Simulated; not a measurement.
# PdS2 (P-3m1): a series of runs

Runs on PdS2. Level: LDA+U. Tasks: single point.

Program: an electronic-structure code. These are calculated values, not measurements. Logs are shortened: lines on timing, memory, paths and dates and some standing lists are left out, and cuts for length are marked.

## (1) The crystal as given

It takes space group P-3m1 (No. 164, trigonal). Conventional cell: a = 3.514 Å, b = 3.514 Å, c = 5.669 Å, α = 90.00°, β = 90.00°, γ = 120.00°. Pd (site symmetry -3m) is surrounded by 6 S at 2.48 Å. S (site symmetry 3m) has 3 Pd at 2.48 Å as nearest neighbours.

The cell comes from a database or a generator and needn't be the stable form of this composition.

## (2) Single point, LDA+U, collinear spin, ferromagnetic start

Contents of input.yaml:

```yaml
crystal:
  lattice:
    - [3.51405151, 0.0, 0.0]
    - [-1.75702575, 3.04325788, 0.0]
    - [0.0, 0.0, 5.66889441]
  atoms:
    - { symbol: Pd, position: [0.0, 0.0, 0.0], spin: 0.5 }
    - { symbol: S, position: [0.3333333333, 0.6666666667, 0.252] }
    - { symbol: S, position: [0.6666666667, 0.3333333333, 0.748] }
hamiltonian:
  xc: lda
  pseudopotentials: { kind: paw }
  hubbard: { sites: [{ species: Pd, l: d, u_eff: 5.0 }] }
magnetization:
  spin_polarized: true
kpoints:
  mp_grid: { grid: [6, 6, 4] }
scf:
  occupations: { method: gaussian, width: 0.05 }
output:
  forces: true
  stress: true
  eigenvalues: true
```

Potentials or basis: built-in PAW.

On the command line:

```sh
dft run input.yaml --threads 2 --pin off --max-ram 5632MiB --backend cpu --events-out ev --progress --plain --runs-dir out
```

The log of the run:

```text
Warning: RAYON_NUM_THREADS=2 ignored (pool sized by the plan → 2); use --threads N
Pd: projections on atomic orbitals take those of the free atom [Ar 3d10] 4s2 4p6 4d10, of charge +0.00 (hamiltonian.pseudopotentials.projection_atoms); the dataset's partial waves leave at most 1.0e-5 of an orbital's norm unspanned inside its sphere
S: projections on atomic orbitals take those of the free atom [Ne] 3s2 3p4, of charge +0.00 (hamiltonian.pseudopotentials.projection_atoms); the dataset's partial waves leave at most 1.6e-7 of an orbital's norm unspanned inside its sphere
Engine: dft, x86_64-unknown-linux-gnu
Pseudopotentials: kind: paw
Pseudopotential: Pd, paw, valence charge 18, recommended cutoff 420 eV (normal), Pd.paw
Pseudopotential: S, paw, valence charge 6, recommended cutoff 420 eV (normal), S.paw
Functional definition: SPW92
  exchange = slater_x
  correlation = pw_c
Crystal: 3 atoms, lattice volume = 60.624 Å³
Basis set: ecut = 420 eV, 1165 PW (Γ)
Bands: 20, of which v1, the nominal top of the filled ones, is band 15 counted from 1 (14 counted from 0)
Symmetry: 12 space group operations
Space group: P-3m1 (ITA 164), of the structure as read, at distance tolerance 3.9e-5 Å
Magnetic group: BNS 164.85 (UNI 1315), of the structure as read, at distance tolerance 3.9e-5 Å
k-points: 24 of 144
Non-local potential: Pd, projectors of the file, l = 0: 2, l = 1: 2, l = 2: 2, l = 3: 1
Non-local potential: S, projectors of the file, l = 0: 2, l = 1: 2, l = 2: 2
PAW form: soft (Blöchl's): semilocal exchange-correlation on the pseudo side does not see the compensation charge
PAW frozen core: Pd, regenerated for the run's functional, and the local potential with it (the file was generated under x = pbe(κ = 0.804, μ = 0.2195149727645171), c = pbe(β = 0.06672455060314922))
PAW frozen core: S, regenerated for the run's functional, and the local potential with it (the file was generated under x = pbe(κ = 0.804, μ = 0.2195149727645171), c = pbe(β = 0.06672455060314922))
PAW one-centre angular grid: Pd, 590 points (default); XC on 64 Gauss nodes
PAW one-centre angular grid: S, 110 points (default); XC on 64 Gauss nodes
Initial density: superposition of atomic densities (chi_scale 0.1, normalization cell)
Starting moments: Σ|m| = 0.5 μB on 1 of 3 sites
Initial wavefunctions: pseudopotential atomic-orbital guess
Functional: x = slater, c = lda
SCF iter   1: F=—  HF=-8584.218173 eV  |F-HF|=—  |Δ(HF+E_count)|=         —  Δρ=8.43e-2 (↑8.43e-2 ↓6.18e-2)  dr2=1.80e1  dr2_m=1.15e-1  M=0.000 μB ∫|m|=0.201 μB  β_m=0.30  ethr=3.10e-3  ⟨swp⟩=5.5  Hψ=4554  notcnv=0
preconditioner: auto → Resta (q_TF=auto, 2.426 Å⁻¹)  ε∞=6.4  [insulator: Δε(μ)=0.574 eV  Ē_g=9.662 eV  σ=0.050 eV  W_gap=1.00  n_scr=22 (ndim 8)  ℏωp=22.4 eV  f_vac=0.015  D(μ)=0.00/eV (n_scr^D=0)  ε∞_Penn≈6.4]
spin=Collinear: Resta preconditioning applied to the charge; magnetization (m = ρ↑ − ρ↓) channel mixes plain (no charge-response kernel on spin).
SCF iter   2: F=—  HF=-8581.908799 eV  |F-HF|=—  |Δ(HF+E_count)|=    2.31e0  Δρ=2.62e-2 (↑2.62e-2 ↓1.95e-2)  dr2=7.41e-1  dr2_m=6.38e-2  M=0.001 μB ∫|m|=0.156 μB  β_m=0.30  ethr=3.10e-3  ⟨swp⟩=3.0  Hψ=2583  notcnv=0  defer=48
SCF iter   3: F=—  HF=-8581.838666 eV  |F-HF|=—  |Δ(HF+E_count)|=   7.01e-2  Δρ=1.48e-2 (↑1.33e-2 ↓1.48e-2)  dr2=1.17e-1  dr2_m=3.48e-2  M=0.012 μB ∫|m|=0.122 μB  β_m=0.30  ethr=2.47e-3  ⟨swp⟩=2.0  Hψ=1422  notcnv=0  defer=48
SCF iter   4: F=—  HF=-8581.816638 eV  |F-HF|=—  |Δ(HF+E_count)|=   2.20e-2  Δρ=6.18e-3 (↑5.88e-3 ↓6.18e-3)  dr2=2.67e-3  dr2_m=1.95e-2  M=0.012 μB ∫|m|=0.101 μB  β_m=0.30  ethr=3.90e-4  ⟨swp⟩=2.1  Hψ=1827  notcnv=0  defer=45
SCF iter   5: F=—  HF=-8581.825978 eV  |F-HF|=—  |Δ(HF+E_count)|=   9.34e-3  Δρ=4.99e-3 (↑4.99e-3 ↓4.05e-3)  dr2=1.09e-3  dr2_m=1.11e-2  M=0.010 μB ∫|m|=0.088 μB  β_m=0.30  ethr=8.89e-6  ⟨swp⟩=1.0  Hψ=946  notcnv=0  defer=45
SCF iter   6: F=—  HF=-8581.831573 eV  |F-HF|=—  |Δ(HF+E_count)|=   5.60e-3  Δρ=3.91e-3 (↑2.92e-3 ↓3.91e-3)  dr2=1.01e-3  dr2_m=6.42e-3  M=0.010 μB ∫|m|=0.075 μB  β_m=0.30  ethr=3.65e-6  ⟨swp⟩=2.0  Hψ=1592  notcnv=0  defer=45
Mixer restart at iter 6: flushing history
spin-set hold released at iteration 6 (site moments contracting): the magnetisation degrees of freedom join the quasi-Newton model from the next iteration; the mixer history was flushed
SCF iter   7: F=—  HF=-8581.834563 eV  |F-HF|=—  |Δ(HF+E_count)|=   2.99e-3  Δρ=2.82e-3 (↑2.82e-3 ↓2.44e-3)  dr2=2.52e-4  dr2_m=3.82e-3  M=0.008 μB ∫|m|=0.065 μB  β_m=0.65  ethr=3.36e-6  ⟨swp⟩=1.6  Hψ=1145  notcnv=0  defer=45
SCF iter   8: F=—  HF=-8581.838689 eV  |F-HF|=—  |Δ(HF+E_count)|=   4.13e-3  Δρ=1.47e-3 (↑8.05e-4 ↓1.47e-3)  dr2=3.39e-4  dr2_m=6.87e-4  M=0.005 μB ∫|m|=0.040 μB  β_m=0.77  ethr=8.40e-7  ⟨swp⟩=2.1  Hψ=1654  notcnv=0  defer=45
SCF iter   9: F=—  HF=-8581.839339 eV  |F-HF|=—  |Δ(HF+E_count)|=   6.50e-4  Δρ=3.27e-4 (↑3.02e-4 ↓3.27e-4)  dr2=3.11e-6  dr2_m=5.38e-5  M=0.002 μB ∫|m|=0.018 μB  β_m=0.88  ethr=8.40e-7  ⟨swp⟩=2.4  Hψ=1735  notcnv=0  defer=44
SCF iter  10: F=—  HF=-8581.839478 eV  |F-HF|=—  |Δ(HF+E_count)|=   1.40e-4  Δρ=2.33e-4 (↑5.35e-5 ↓2.33e-4)  dr2=6.35e-5  dr2_m=5.21e-6  M=0.001 μB ∫|m|=0.005 μB  β_m=0.94  ethr=1.04e-8  ⟨swp⟩=2.6  Hψ=1825  notcnv=0  defer=44
SCF iter  11: F=—  HF=-8581.839480 eV  |F-HF|=—  |Δ(HF+E_count)|=   1.53e-6  Δρ=1.87e-5 (↑1.87e-5 ↓1.06e-5)  dr2=3.25e-7  dr2_m=3.77e-8  M=0.000 μB ∫|m|=0.000 μB  β_m=0.97  ethr=1.04e-8  ⟨swp⟩=2.5  Hψ=1767  notcnv=0  defer=44
iter 12 did not close the SCF: its close was put off for a magnetic moment that had not settled (scf_convergence_deferred on its scf_iter line)
SCF iter  12: F=-8581.839480 eV  HF=-8581.839480 eV  |F-HF|=5.27e-9  |Δ(HF+E_count)|=   4.39e-8  Δρ=2.86e-6 (↑2.86e-6 ↓1.30e-6)  dr2=9.51e-9  dr2_m=9.45e-10  M=0.000 μB ∫|m|=0.000 μB  β_m=0.99  ethr=3.33e-10  ⟨swp⟩=9.8  Hψ=4470  notcnv=0
SCF iter  13: F=-8581.839480 eV  HF=-8581.839480 eV  |F-HF|=1.02e-10  |Δ(HF+E_count)|=   1.11e-9  Δρ=3.13e-7 (↑3.08e-7 ↓3.13e-7)  dr2=3.10e-10  dr2_m=4.82e-12  M=-0.000 μB ∫|m|=0.000 μB  ethr=3.17e-11  ⟨swp⟩=1.4  Hψ=2609  notcnv=0
SCF 1 converged in 13 iterations: F = -8581.839480 eV  dr2 = 3.10e-10
WARN: the starting moments were not kept: the SCF closed with an absolute magnetisation of 2.1e-6 μB, where they sum to 0.5 μB in size (1 site). That is at most 0.1 of that sum. Measured as dr2_m measures the in/out step, that magnetisation stands 6.2e-13 eV from none, at or under the dr2_threshold of 1.0e-7 eV: it is no larger than a step whose dr2_m would equal this threshold. The system may hold no moment; this SCF shows only that its start led to no more than that. To try another start: raise the starting moments (crystal.atoms[].spin, magnetization.per_species, magnetization.initial_magnetization, or on a non-collinear deck that types none of these the spinor_matrix: blocks that start its atoms; where the total moment is fixed, keep their sum and leave initial_magnetization as it is; typed ones take the place of any that the run laid by itself, positive ones on a crystal's lanthanoids without a Hubbard term where scf.initial_density.shell_occupations: [] is typed) or, if the notice of its spin-set hold's release reads "site moments contracting" or "site moments show no strong build", lengthen the hold (scf.mixing.spin_hold: { on: { confirm: 4 } }). Each may lead to a state that holds a moment. A second SCF, from the converged charge density, with the starting moments and any scf.initial_density.shell_occupations laid on it anew, would have followed, and was not run: the deck does not ask for one (magnetization.retry_lost_moments is false, the default). To let it run, set magnetization.retry_lost_moments: true and run the deck again, where that key's refused combinations let it; where memory then withholds it, that run's warning says so.
SCF converged after 13 iterations
Magnetization: -0.0000 μB (15.0000 up, 15.0000 down)
Absolute magnetization: 0.0000 μB (∫|ρ↑−ρ↓|, with the PAW one-centre terms)
Spin contamination: 0.0000 ħ² per cell (⟨S²⟩ above its minimum at these occupations)
Per-site moments (μB) at R_I (Å): [(-3.186683655097855e-7, 1.023546554271679), (-1.1194593275934191e-7, 1.023546554271679), (-1.1194593278843855e-7, 1.023546554271679)]
Free energy (F): -8581.839480 eV
Harris-Foulkes:  -8581.839480 eV  (|F-HF|=1.02e-10)
Internal energy: -8581.838864 eV  (E = F + TS)
E sigma→0 (E₀):  -8581.839172 eV
Entropy (-TS):   -0.000616 eV (-0.205 meV/atom)
Fermi energy:    7.713741 eV
--- Per-component energies (eV) ---
  E_band       = -353.540233
  E_kinetic    = 718.994756
  E_local      = -3660.340625  (includes V_loc(G=0)·N_el)
  E_nonlocal   = 281.644321
  E_hartree    = 1524.076140
  E_xc         = -356.316470
  E_vxc        = -381.791365  (∫ρ·V_xc dr)
  E_hubbard    = 1.963191  (on-site DFT+U / exact-exchange correction)
  E_vhub       = -18.536149  (the Hubbard potential's part of the band-sum identity)
  E_paw        = -4759.420157  (= ΣΔE_a)
  E_vpaw       = -341.662656  (= ΣTr[D̂ρ^β])
  E_aug_tail   = 0.000194  (compensation charges beyond the density's cutoff)
  E_ewald      = -2333.427341
  E_core_change = 0.987129  (= ΣΔE_core)
  E_smearing   = -0.000616  (= −TS)
  E_closure    = -0.000000  (closes the sum)
  Σ components = -8581.839480   (vs F -8581.839480, Δ=0.00e0)
--- Forces (eV/Å), atoms counted from 1 ---
  atom   1  Pd     0.00000000     0.00000000     0.00000000
  atom   2  S      0.00000000    -0.00000000    -1.64632334
  atom   3  S     -0.00000000     0.00000000     1.64632334
  max |Σ_I F_I| component: 1.33e-31 eV/Å
--- Stress (GPa, compression-positive) ---
      -10.720370      -0.000000      -0.000000
       -0.000000     -10.720370       0.000000
       -0.000000       0.000000     -16.467539
  P = ⅓ Tr σ = -12.6361 GPa (-126.361 kbar)
--- Band table (eV; the first three rows and the last of 48) ---
  k-point 0 ↑: bands = ["-76.4704", "-42.2746", "-42.2227", "-42.2227", "-5.8696", "-4.2566", "1.1402", "2.1690", "2.1690", "3.1825", "3.1825", "4.7364", "7.5561", "7.5561", "7.7164", "9.1319", "9.1319", "13.3114", "13.5144", "16.8546"]
  k-point 1 ↑: bands = ["-76.4705", "-42.2746", "-42.2227", "-42.2227", "-5.7223", "-4.5200", "1.4327", "2.1752", "2.1752", "3.1780", "3.1780", "4.9024", "7.0049", "7.4485", "7.4485", "9.2973", "9.2973", "13.7544", "14.0861", "16.7805"]
  k-point 2 ↑: bands = ["-76.4707", "-42.2746", "-42.2227", "-42.2227", "-5.4832", "-4.8661", "1.7318", "2.1813", "2.1813", "3.1735", "3.1735", "5.2962", "6.1187", "7.3556", "7.3556", "9.4509", "9.4509", "14.0798", "14.8735", "16.6862"]
  k-point 23 ↓: bands = ["-76.4690", "-42.2716", "-42.2371", "-42.2371", "-4.3418", "-4.3418", "1.8879", "1.8879", "2.6233", "3.4837", "3.4837", "4.4146", "4.6952", "5.3534", "5.3534", "9.0048", "9.0048", "15.1138", "15.1138", "15.4049"]
Occupation matrices written to <dir>
```

It took 1.7 s on 2 threads of Intel Xeon 6975P-C (Granite Rapids), shared host; peak memory 0.39 GiB.

What came out:

```
Free energy            : -8581.8395 eV
Pressure               : -12.6 GPa
Largest force          : 1.646 eV/Å
Band gap on the k mesh : none (metal or under the smearing width)
Net moment             : 0.00 μB per cell
Absolute moment        : 0.00 μB per cell
```

Forces on the atoms (eV/Å):
```
Pd   0.000  0.000  0.000
S    0.000  0.000 -1.646
S    0.000  0.000  1.646
```

Stress tensor (GPa, compression positive):
```
-10.72   0.00   0.00
  0.00 -10.72   0.00
  0.00   0.00 -16.47
```

Eigenvalues of the final occupation matrices:
```
  site  spin  trace               eigenvalues
site 1     1   4.49  0.76 0.76 0.99 0.99 0.99
site 1     2   4.49  0.76 0.76 0.99 0.99 0.99
```

Caveat: the magnetic or orbital state may not be the lowest; the PAW data sets come from PBE, with cores solved anew for the run's functional, which leaves a small shift of forces and pressure; forces of over 1 eV/Å show positions far from the minimum, so gaps and moduli don't describe the material at rest; the starting moments weren't kept. The state reached can hang on the start; a lower one may exist.

## (3) Single point, LDA+U, collinear spin, ferromagnetic start

Changes to input.yaml since step 2:

```diff
@@ -6,3 +6,3 @@
   atoms:
-    - { symbol: Pd, position: [0.0, 0.0, 0.0], spin: 0.5 }
+    - { symbol: Pd, position: [0.0, 0.0, 0.0], spin: 4.0 }
     - { symbol: S, position: [0.3333333333, 0.6666666667, 0.252] }
@@ -15,2 +15,4 @@
   spin_polarized: true
+  initial_magnetization: 4.0
+  spin_locking: { lock_magnetization: hard }
 kpoints:
```

Potentials or basis: built-in PAW.

On the command line:

```sh
dft run input.yaml --threads 2 --pin off --max-ram 5632MiB --backend cpu --events-out ev --progress --plain --runs-dir out
```

The log of the run:

```text
Warning: output.stress: scf.convergence.dr2_threshold = 1e-7 eV (the SCF's general default) is looser than the 3e-10 eV advised for a printed stress (1e-10 eV for each atom of the cell: 3). What an SCF threshold leaves in a stress goes as its square root, and in the free energy as the threshold itself, and one threshold admits the most on a small cell: of the crystals measured, under no hybrid functional and no lock of the moments, on runs that ended without the residual-converged pass, on stresses that held no estimate of that error, the worst erred by over 100 MPa in a component at 1e-7 eV an atom and by under 5 at 1e-10. Set scf.convergence.dr2_threshold to 3e-10 eV or tighter. The threshold is an SCF's pass mark: one that does not reach it within its budget of iterations ends unconverged, or closes short of it on a stop that the run arms, and scf.convergence.dr2_threshold's page says what that costs each kind of run
Warning: RAYON_NUM_THREADS=2 ignored (pool sized by the plan → 2); use --threads N
Pd: projections on atomic orbitals take those of the free atom [Ar 3d10] 4s2 4p6 4d10, of charge +0.00 (hamiltonian.pseudopotentials.projection_atoms); the dataset's partial waves leave at most 1.0e-5 of an orbital's norm unspanned inside its sphere
S: projections on atomic orbitals take those of the free atom [Ne] 3s2 3p4, of charge +0.00 (hamiltonian.pseudopotentials.projection_atoms); the dataset's partial waves leave at most 1.6e-7 of an orbital's norm unspanned inside its sphere
[... 86 lines left out ...]
  k-point 0 ↑: bands = ["-76.1010", "-41.9286", "-41.9286", "-41.9267", "-6.4543", "-4.9153", "0.9451", "1.4586", "1.4586", "2.9944", "2.9944", "4.5688", "6.9019", "6.9019", "7.0659", "8.4401", "8.4401", "12.9798", "13.1840", "16.4714", "16.4714"]
  k-point 1 ↑: bands = ["-76.1011", "-41.9286", "-41.9286", "-41.9267", "-6.3075", "-5.1687", "1.2830", "1.4635", "1.4635", "2.9912", "2.9912", "4.6218", "6.4418", "6.7941", "6.7941", "8.6047", "8.6047", "13.4299", "13.7357", "16.4052", "16.4052"]
  k-point 2 ↑: bands = ["-76.1013", "-41.9286", "-41.9286", "-41.9267", "-6.0627", "-5.5125", "1.4684", "1.4684", "1.6559", "2.9881", "2.9881", "4.7388", "5.7690", "6.7011", "6.7011", "8.7570", "8.7570", "13.7611", "14.5342", "16.3165", "16.3165"]
  k-point 23 ↓: bands = ["-75.3357", "-41.1793", "-41.1793", "-41.1499", "-3.5945", "-3.5945", "2.6874", "2.6874", "3.4208", "4.5589", "4.5589", "5.1217", "5.2351", "6.1171", "6.1171", "9.9370", "9.9370", "15.5208", "15.5208", "15.9584", "16.3874"]
Occupation matrices written to <dir>
```

occupation_matrices:

```text
# The occupation matrices of the corrected shells as a run of the program 0.0.0 ended. An entry of
# hamiltonian.hubbard.sites starts from them by `starting_ns: <path of this file>`, where that key's refused
# combinations let it.
# Free energy -8578.910306 eV.
# projection_atom_Pd: [Ar 3d10] 4s2 4p6 4d10
[... 24 lines left out ...]
  site0_d_down:
    matrix:
      - [0.9361033374575543, 2.614296526367947e-18, 3.191130863050794e-17, -4.74112030236314e-18, -7.47404948626703e-18]
      - [2.1806156573737453e-18, 0.7591545741536003, 1.2706360402732358e-17, -2.7857123023449154e-10, -0.11303520693843129]
      - [3.1188507182184266e-17, 1.9717534451471954e-17, 0.7591545741536003, -0.1130352069384314, 2.7857122973364986e-10]
      - [-5.192871207565433e-18, -2.7857123074045253e-10, -0.1130352069384314, 0.85206354461146, 7.219601059388718e-18]
      - [-7.582469703515581e-18, -0.11303520693843129, 2.7857122760138555e-10, 2.810512224614333e-18, 0.8520635446114599]
```

Run time: 1.8 s. Hardware: 2 threads of Intel Xeon 6975P-C (Granite Rapids), shared host; peak memory 0.38 GiB.

What came out:

| Item | Value |
| --- | --- |
| Free energy | -8578.9103 eV |
| Pressure | 1.1 GPa |
| Largest force | 0.404 eV/Å |
| Net moment | 4.00 μB per cell |
| Absolute moment | 4.00 μB per cell |
| Site moments | Pd +0.96; S +1.07 μB |

Forces in eV/Å, atoms in the order of the input:
```
Pd   0.000  0.000  0.000
S    0.000  0.000  0.404
S    0.000  0.000 -0.404
```

Eigenvalues of the final occupation matrices:
```tsv
site	spin	trace	eigenvalues
site 1	1	4.96	0.99 0.99 1.00 1.00 1.00
site 1	2	4.16	0.68 0.68 0.93 0.93 0.94
```

Caveat: the magnetic or orbital state may not be the lowest; the total moment is fixed, so each spin has its own Fermi level; the PAW data sets come from PBE, with cores solved anew for the run's functional, which leaves a small shift of forces and pressure; the thresholds are loose for stress. The state reached can hang on the start; a lower one may exist.
